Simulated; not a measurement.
All numbers below come from an electronic-structure code, DFT PBE, scalar-relativistic, plane waves, PAW. Settings: cutoff 420 eV, Γ-centred meshes spaced at most about 0.3 Å⁻¹, and about 0.25 Å⁻¹ or finer for metals (2π included), Gaussian smearing. No spin polarisation.

All energies are static (0 K, no zero-point motion).

Two relaxed structures of NaBe₂:

A.

```
Na Be
1.0
     2.54159    0.00000    0.00000
    -1.27079    2.20108    0.00000
     0.00000    0.00000    6.89036
Na Be
1 2
Direct
  0.00000 0.00000 0.00000
  0.33333 0.66667 0.37587
  0.66667 0.33333 0.62413
```

B.

```
Na Be
1.0
     5.13924   -2.21175    0.00000
     5.13924    2.21175    0.00000
     0.00000    0.00000    3.80357
Na Be
2 4
Direct
  0.74601 0.25399 0.25000
  0.25399 0.74601 0.75000
  0.88357 0.63382 0.25000
  0.11643 0.36618 0.75000
  0.63382 0.88357 0.75000
  0.36618 0.11643 0.25000
```

**Question.** Which would you expect to be lower, and how large is the difference?

**Answer.** B is lower, by 0.39 eV/atom. A has Na and Be ordered on fcc sites, space group P-3m1 (No. 164), 12.8 Å³/atom and no gap on its mesh; B has space group Cmcm (No. 63), 14.4 Å³/atom and no gap. Counting all near atoms (those within 1.25 times the shortest distance at each site; a plus sign parts nearer from farther groups), A has Na 6+6, Be 3+6 and B has Na 12, Be 6+1. The lower one is the more open, so pressure narrows the difference. Even the lower one lies +0.28 eV/atom against the reference forms of the elements (uncorrected), so neither is stable at this level. Origin: A, invented; B, invented, then shaken at random and relaxed again.

Cells relaxed within their symmetry can be saddle points.
